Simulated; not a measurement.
# Mn started on a Ti site in cubic perovskite SrTiO3, 40 atoms, charge +1

Method: DFT, PBEsol, PAW, plane waves.

Command:

```sh
dft run in.yaml --threads 7 --pin off --max-ram 13300MiB --runs-dir r --events-out ev --progress --plain
```

The input less its lattice and atoms:

```yaml
crystal:
  symmetry: { detect: false }
kpoints:
  mp_grid: { grid: [1, 1, 1], shift: [0.25, 0.25, 0.25] }
hamiltonian:
  xc: pbesol
total_charge: 1
scf:
  occupations: { method: fermi_dirac, width: 0.01 }
relax:
  f_tol: 0.03
  max_steps: 80
  escape_saddle: false
  adjacent_minimum: "off"
output:
  forces: true
  eigenvalues: true
  populations: true
  charged_corrections: { epsilon: 300 }
```

Start:

```
Sr Mn Ti O
1.0
     7.78282    0.00000    0.00000
     0.00000    7.78282    0.00000
     0.00000    0.00000    7.78282
Sr Mn Ti O
8 1 7 24
Direct
  0.99712 0.99807 0.99847
  0.00405 0.00313 0.49593
  0.99982 0.50175 0.00234
  0.99864 0.49926 0.49944
  0.50037 0.00109 0.99584
  0.50236 0.00283 0.50504
  0.49619 0.49978 0.99680
  0.50143 0.50054 0.49919
  0.24619 0.24966 0.24864
  0.25237 0.24748 0.75361
  0.24946 0.75204 0.24877
  0.24787 0.74614 0.74978
  0.75308 0.25267 0.24889
  0.75363 0.24651 0.75283
  0.74833 0.74613 0.25304
  0.74872 0.74760 0.75057
  0.25339 0.24696 0.99866
  0.25519 0.25474 0.50006
  0.24841 0.74845 0.00128
  0.25323 0.74561 0.49954
  0.74982 0.25054 0.00271
  0.74749 0.25009 0.49813
  0.75373 0.75288 0.99811
  0.74712 0.74650 0.50270
  0.00002 0.25137 0.24604
  0.00288 0.25145 0.75063
  0.99895 0.74893 0.24935
  0.99896 0.75030 0.74711
  0.50249 0.24897 0.24983
  0.50161 0.24880 0.74916
  0.50339 0.74690 0.24860
  0.49927 0.75225 0.75050
  0.25028 0.99559 0.24972
  0.24747 0.00183 0.74868
  0.25222 0.50011 0.24781
  0.25175 0.50384 0.74736
  0.75102 0.00113 0.24562
  0.75074 0.99969 0.74989
  0.75066 0.49725 0.24729
  0.74824 0.50264 0.75466
```

Steps:

```json
{"step": "start", "energy less the first (eV)": "0.000", "largest force component (eV/Å)": "2.297"}
{"step": "1", "energy less the first (eV)": "-0.238", "largest force component (eV/Å)": "1.034"}
{"step": "2", "energy less the first (eV)": "-0.649", "largest force component (eV/Å)": "1.056"}
{"step": "3", "energy less the first (eV)": "-0.764", "largest force component (eV/Å)": "0.572"}
{"step": "4", "energy less the first (eV)": "-0.802", "largest force component (eV/Å)": "0.363"}
{"step": "5", "energy less the first (eV)": "-0.825", "largest force component (eV/Å)": "0.212"}
{"step": "6", "energy less the first (eV)": "-0.838", "largest force component (eV/Å)": "0.377"}
{"step": "7", "energy less the first (eV)": "-0.857", "largest force component (eV/Å)": "0.294"}
{"step": "8", "energy less the first (eV)": "-0.867", "largest force component (eV/Å)": "0.339"}
{"step": "9", "energy less the first (eV)": "-0.904", "largest force component (eV/Å)": "0.184"}
{"step": "10", "energy less the first (eV)": "-0.916", "largest force component (eV/Å)": "0.104"}
{"step": "11", "energy less the first (eV)": "-0.920", "largest force component (eV/Å)": "0.011"}
{"step": "12", "energy less the first (eV)": "-0.920", "largest force component (eV/Å)": "0.011"}
```

A structure on the way, about -0.65 eV from the start:

```
Sr Mn Ti O
1.0
     7.78282    0.00000    0.00000
     0.00000    7.78282    0.00000
     0.00000    0.00000    7.78282
Sr Mn Ti O
8 1 7 24
Direct
  0.00395 0.00410 0.00230
  0.00263 0.00298 0.49667
  0.00176 0.49611 0.00028
  0.99695 0.49910 0.50064
  0.49518 0.00355 0.00196
  0.49594 0.00153 0.49740
  0.49794 0.49600 0.00011
  0.50238 0.49886 0.49996
  0.24710 0.26095 0.25546
  0.25117 0.24770 0.75297
  0.24965 0.75606 0.24889
  0.25026 0.74715 0.74866
  0.74758 0.24832 0.24992
  0.75109 0.24829 0.74901
  0.75033 0.74848 0.24983
  0.74914 0.74916 0.75079
  0.25006 0.25152 0.00727
  0.25024 0.25033 0.48518
  0.24850 0.74711 0.00150
  0.25315 0.74654 0.49735
  0.75024 0.24916 0.00093
  0.75246 0.25104 0.49697
  0.75317 0.75121 0.00127
  0.74828 0.74936 0.49852
  0.01338 0.25006 0.24833
  0.00326 0.25270 0.74806
  0.00377 0.74631 0.25217
  0.00177 0.74997 0.74775
  0.49135 0.25150 0.25121
  0.49856 0.25040 0.74614
  0.49821 0.74652 0.24733
  0.49957 0.75193 0.75220
  0.25086 0.00548 0.25074
  0.24987 0.00265 0.74851
  0.25026 0.48250 0.24967
  0.25180 0.49752 0.74803
  0.75148 0.00123 0.25065
  0.75311 0.00219 0.74902
  0.75177 0.49663 0.24829
  0.74981 0.49930 0.75064
```

End:

```xyz
40
Lattice="7.7828 0.0000 0.0000 0.0000 7.7828 0.0000 0.0000 0.0000 7.7828" Properties=species:S:1:pos:R:3 pbc="T T T"
Sr    0.0207    0.0160    0.0144
Sr    0.0311    0.0184    3.9361
Sr    0.0230    3.9391    0.0227
Sr    0.0314    3.9336    3.9336
Sr    3.9446    0.0258    0.0161
Sr    3.9399    0.0261    3.9320
Sr    3.9398    3.9364    0.0241
Sr    3.9349    3.9302    3.9267
Mn    2.0205    2.0155    2.0144
Ti    1.9732    1.9793    5.9619
Ti    1.9850    5.9621    1.9657
Ti    1.9885    5.8681    5.8654
Ti    5.9664    1.9685    1.9785
Ti    5.8723    1.9833    5.8667
Ti    5.8740    5.8678    1.9812
Ti    5.8800    5.8750    5.8724
O     1.8445    2.0033    0.0250
O     2.0099    1.8359    3.7613
O     1.9960    5.7241    7.7672
O     1.8488    5.8766    3.8502
O     5.8811    1.8456    7.7678
O     5.7251    1.9888    3.8535
O     5.7440    5.8848    7.7616
O     5.8931    5.7397    3.8635
O     0.0298    1.8411    2.0047
O     7.7746    1.9897    5.7214
O     7.7750    5.8754    1.8411
O     7.7694    5.7385    5.8843
O     3.7682    2.0033    1.8336
O     3.8573    1.8427    5.8791
O     3.8605    5.7234    1.9884
O     3.8712    5.8864    5.7359
O     2.0083    0.0257    1.8399
O     1.8495    7.7688    5.8727
O     1.8406    3.7626    2.0009
O     1.9953    3.8543    5.7218
O     5.7288    7.7695    1.9876
O     5.8913    7.7637    5.7382
O     5.8824    3.8534    1.8435
O     5.7438    3.8651    5.8834
```

Self-consistency was reached.

Time: 58 s of wall time on 7 threads of a Neoverse-V2 processor, on a host shared with other runs; peak host memory 1.1 GiB.

Task: How much energy did the relaxation gain, and which atom moved most?

Result: 0.92 eV in 12 steps, from a start with small random displacements (the gain also holds any tilting of the ideal host); atom 18 (O) moved 0.20 Å, the median atom 0.11 Å (drift of the whole cell removed).

The run had no spin, and a state with a moment may lie lower. The one k point has no symmetry partners, which can distort the end along one axis.
